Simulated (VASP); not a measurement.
## Mg3Sb2: single point with PBE

Mg3Sb2:

```
CELL_PARAMETERS angstrom
3.48145 2.01001 6.33676
-3.48145 2.01001 6.33676
0.00000 -4.02003 6.33676
ATOMIC_POSITIONS crystal
Mg 0.05625 0.44375 0.75000
Mg 0.75000 0.05625 0.44375
Mg 0.44375 0.75000 0.05625
Mg 0.94375 0.55625 0.25000
Mg 0.25000 0.94375 0.55625
Mg 0.55625 0.25000 0.94375
Sb 0.85218 0.85218 0.85218
Sb 0.64782 0.64782 0.64782
Sb 0.14782 0.14782 0.14782
Sb 0.35218 0.35218 0.35218
```

The cell was built by a generator and needn't be a form met in nature.

```yaml
Program: VASP 6.6.1
Task: single point
Functional: PBE
Potentials_or_basis: VASP PAW PBE potentials, release 64 (Mg, Sb)
Cutoff: 520 eV
k_mesh: 3 × 3 × 3
Occupations: gaussian, width 0.1 eV
Spin: no spin polarisation
```

```json
{
 "Pressure": "5.5 GPa",
 "Largest force": "0.304 eV/Å",
 "Band gap on the k mesh": "0.92 eV, indirect (least direct gap 1.35 eV)"
}
```

Forces on the atoms (eV/Å):
```
Mg  -0.304  0.000  0.000
Mg   0.152 -0.263  0.000
Mg   0.152  0.263  0.000
Mg   0.304  0.000  0.000
Mg  -0.152  0.263  0.000
Mg  -0.152 -0.263  0.000
Sb   0.000  0.000  0.221
Sb   0.000  0.000 -0.221
Sb   0.000  0.000 -0.221
Sb   0.000  0.000  0.221
```

Stress tensor (GPa, compression positive):
```
6.23 0.00 0.00
0.00 6.23 0.00
0.00 0.00 4.05
```

Levels at points of the mesh, in eV from the valence-band top:
| k point | band 12 | band 13 | band 14 | band 15 | band 16 | band 17 | band 18 | band 19 | band 20 | band 21 |
| --- | --- | --- | --- | --- | --- | --- | --- | --- | --- | --- |
| (0.00, 0.00, 0.00) | -2.42 | -1.58 | -0.77 | -0.77 | 0.00 | 1.35 | 1.35 | 1.56 | 3.92 | 4.24 |

Wall time 48 s on 1 thread of AMD EPYC 9R14 (Zen 4), on a shared host, peak memory 0.38 GiB.

Caveat: spin-orbit coupling is left out, which moves the levels of the heavy elements; an odd mesh through Γ misses points on the zone boundary, where band edges often lie.
